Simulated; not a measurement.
The cell is AlB₂N₃, ordered on the zincblende lattice (P3m1) with 6 atoms a cell; cell and atoms were relaxed with r2SCAN. It is trigonal, P3m1 (No. 156); a = 2.750 Å, c = 6.761 Å in the conventional setting, 7.38 Å³ an atom. B is surrounded by 4 N at 1.52–1.68 Å; B is surrounded by 4 N at 1.53–1.67 Å; Al is surrounded by 4 N at 1.77–1.88 Å; N is surrounded by 4 B at 1.53–1.68 Å; N is surrounded by 3 B at 1.67 Å and 1 Al at 1.88 Å; N is surrounded by 1 B at 1.52 Å and 3 Al at 1.77 Å.

3 runs of a PAW code on this cell differ in the functional (and in the settings that go with it). Levels are in eV from each run's valence top; v1 is the last filled band, c1 the first empty one.

Run A, mean stress -2.8 GPa (compression positive):
```
point     v2     v1    c1    c2
    Γ   0.00   0.00  7.01  8.77
    M  -2.82  -1.32  4.38  8.21
    K  -3.09  -2.15  6.36  7.77
    A  -0.06  -0.06  7.28  8.81
    L  -1.85  -1.09  5.70  6.71
    H  -3.89  -3.13  7.06  9.20
```

Run B, mean stress 0.0 GPa (compression positive):
```
point     v2     v1    c1    c2
    Γ   0.00   0.00  6.12  7.73
    M  -2.69  -1.22  3.68  7.35
    K  -2.92  -2.03  5.63  6.99
    A  -0.06  -0.06  6.42  7.76
    L  -1.75  -1.01  4.98  5.88
    H  -3.68  -2.96  6.32  8.43
```

Run C, mean stress -2.9 GPa (compression positive):
```
point     v2     v1    c1    c2
    Γ   0.00   0.00  7.77  9.55
    M  -2.84  -1.33  5.13  8.98
    K  -3.11  -2.16  7.12  8.53
    A  -0.07  -0.07  8.05  9.58
    L  -1.86  -1.09  6.46  7.48
    H  -3.92  -3.15  7.83  9.97
```

Task: Match the runs to r2SCAN, HSE06, PBE0.

Result: A is HSE06, B is r2SCAN, C is PBE0. In order of the gap: r2SCAN 3.68, HSE06 4.38, PBE0 5.13 eV. The stress vanishes for r2SCAN, which relaxed the cell.

The cell comes from a prototype generator: it can be a known phase or a hypothetical one. Spin polarisation is off.

The program warns that its thresholds are loose for a hybrid's stress.

The meshes of the hybrids are coarse, so their gaps aren't converged to the digits shown.

Wall-clock times with 6 atoms in the input: PBE band structure, 2.1 s; r2SCAN single point, 3.9 s; PBE0 single point, 11 s; HSE06 single point, 11 s; PBE relaxation, 11 s; r2SCAN relaxation, 17 s. They ran on 4 threads of Arm Neoverse V2. Launch command: `dft run input.yaml --threads 4 --pin off --max-ram 6451MiB --backend cpu --events-out ev --progress --plain --runs-dir out`. Each time covers all that its run computed. The hosts were shared, so the times are rough. The program was a development build.
